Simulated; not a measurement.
# ScIn₄: competing structures

Theory: DFT PBE, scalar-relativistic, plane waves, PAW. Settings: cutoff 420 eV, Γ-centred meshes spaced at most about 0.3 Å⁻¹, and about 0.25 Å⁻¹ or finer for metals (2π included), Gaussian smearing. Cells run with spin keep no moment; the others have no spin polarisation.

Formation energies are uncorrected and refer to the elements' standard structures at the same level.

Temperature and zero-point effects are left out. Larger cells and other orderings weren't all tried, so the list isn't exhaustive.

Invented guesses were relaxed alike, and ends that match in structure were merged. ΔE counts from the first row. Coordination counts all near atoms (those within 1.25 times the shortest distance at each site; a plus sign parts nearer from farther groups; a slash parts the counts of unlike sites). The ends were matched against large subsets of the Crystallography Open Database and the Materials Project, so a missing match doesn't prove that a structure is unreported.

| # | reached from | type and space group | atoms | Å³/atom | coordination | ΔE (meV/atom) | gap on mesh (eV) | in databases |
| --- | --- | --- | --- | --- | --- | --- | --- | --- |
| 1 | a relaxed cell, shaken at random and relaxed again | P-1 (No. 2) | 5 | 24.7 | Sc 12, In 12 | 0 | 0.00 | no match |
| 2 | CrGa4 type (Im-3m) | Im-3m (No. 229) | 5 | 31.1 | Sc 8, In 2+6 | 209 | 0.00 | no match |
| 3 | random cell | P-43m (No. 215) | 5 | 31.9 | Sc 4, In 4 | 387 | 0.00 | no match |
| 4 | random cell | Pm-3m (No. 221) | 5 | 36.0 | Sc 6, In 2/12+8 | 555 | 0.00 | no match |
| 5 | random cell | Pm-3m (No. 221) | 5 | 33.6 | Sc 12+8, In 2/6 | 720 | 0.00 | no match |

The lowest: Space group P-1 (No. 2), triclinic, a = 4.355 Å, b = 5.714 Å, c = 5.773 Å, α = 78.9°, β = 68.2°, γ = 67.9°. Sc is surrounded by 12 In at 3.17–3.37 Å; around In on its first site lie 9 In at 3.13–3.46 Å and 3 Sc at 3.26–3.30 Å; In on its second site is surrounded by 2 Sc at 3.17–3.18 Å, 9 In at 3.17–3.44 Å and 1 Sc at 3.37 Å. Its energy over the elements is −0.16 eV/atom. Whether it is stable depends on the other phases of the system, which aren't compared here. An observed structure of this formula, if there is one, may be missing.

```cif
data_structure
_symmetry_space_group_name_H-M 'P-1'
_symmetry_Int_Tables_number 2
_cell_length_a 4.3550
_cell_length_b 5.7140
_cell_length_c 5.7726
_cell_angle_alpha 78.857
_cell_angle_beta 68.221
_cell_angle_gamma 67.895
_cell_volume 123.35
loop_
_atom_site_label
_atom_site_type_symbol
_atom_site_symmetry_multiplicity
_atom_site_Wyckoff_symbol
_atom_site_fract_x
_atom_site_fract_y
_atom_site_fract_z
_atom_site_occupancy
Sc1 Sc 1 f 0.50000 0.00000 0.50000 1
In1 In 2 i 0.70130 0.19450 0.90228 1
In2 In 2 i 0.10881 0.59593 0.68850 1
```

The second: Space group Im-3m (No. 229), cubic, a = 6.775 Å. Around Sc lie 8 In at 2.93 Å; around In lie 2 Sc at 2.93 Å and 6 In at 3.39 Å. Counting all near atoms, the first has Sc 12, In 12 and the second has Sc 8, In 2+6. Shaken at random and relaxed again, row 3 falls into row 1, 0.39 eV/atom lower, so it is a saddle point or a shallow minimum. Cells without such a test can be saddle points. Some types were kept out of the candidates beforehand, so the set may lack a known form.
